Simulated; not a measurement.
**CuO under changes of volume**

One of the cells (9.699 Å³/atom); the others are scaled copies at fixed shape and fractional positions:

```
CELL_PARAMETERS angstrom
3.17953 0.00000 0.00000
-1.58977 2.75356 0.00000
0.00000 0.00000 4.43149
ATOMIC_POSITIONS crystal
Cu 0.00000 0.00000 0.00000
Cu 0.00000 0.00000 0.50000
O 0.33333 0.66667 0.25000
O 0.66667 0.33333 0.75000
```

Measurements of this composition are mostly on another form, of space group No. 15.

| Quantity | Value |
| --- | --- |
| Program | unnamed code |
| Functional | PBE |
| Potentials or basis | PseudoDojo standard (PBE files) |
| Cutoff | 1252 eV |
| Density cutoff | 5007 eV |
| k mesh | 10 × 10 × 6 |
| Occupations | fermi-dirac, width 0.05 eV |
| Spin | no spin polarisation |

| volume (Å³/atom) | energy over the lowest point (meV/atom) | pressure (GPa) |
| --- | --- | --- |
| 9.117 | 51.31 | 19.9 |
| 9.311 | ? | ? |
| 9.505 | 15.55 | 10.2 |
| 9.699 | 5.84 | 6.1 |
| 9.893 | 0.82 | 2.4 |
| 10.087 | 0.00 | -0.9 |
| 10.281 | 2.94 | -3.8 |

Question: What does the run at 9.311 Å³/atom give?

Answer: Energy over the lowest point 30.50 meV/atom; pressure 14.7 GPa.

Worked out: A Birch-Murnaghan fit of order 3 (a polynomial in V^(-2/3)) to the other rows has its minimum at 10.03 Å³/atom with B0 = V·E''(V) = 166 GPa and B' = 4.7 at fixed shape and positions, which overstates the stiffness. It gives 30.50 meV/atom at 9.311 Å³/atom, against the run's 30.50, and -dE/dV = 14.7 GPa, against 14.7.

Energies are extrapolated to zero smearing.

Caveats: the run has no spin polarisation.

Time and hardware: 7 timed runs behind this (PBE single point; inputs of 4 atoms) took 8.4 to 12 s of wall time each (median 8.9 s), on 2 threads of Intel Xeon Platinum 8259CL (Skylake/Cascade Lake). Launch command: `dft run input.yaml --threads 2 --pin off --max-ram 5632MiB --backend cpu --events-out ev --progress --plain --runs-dir out`. The hosts were shared, and the program was a development build.
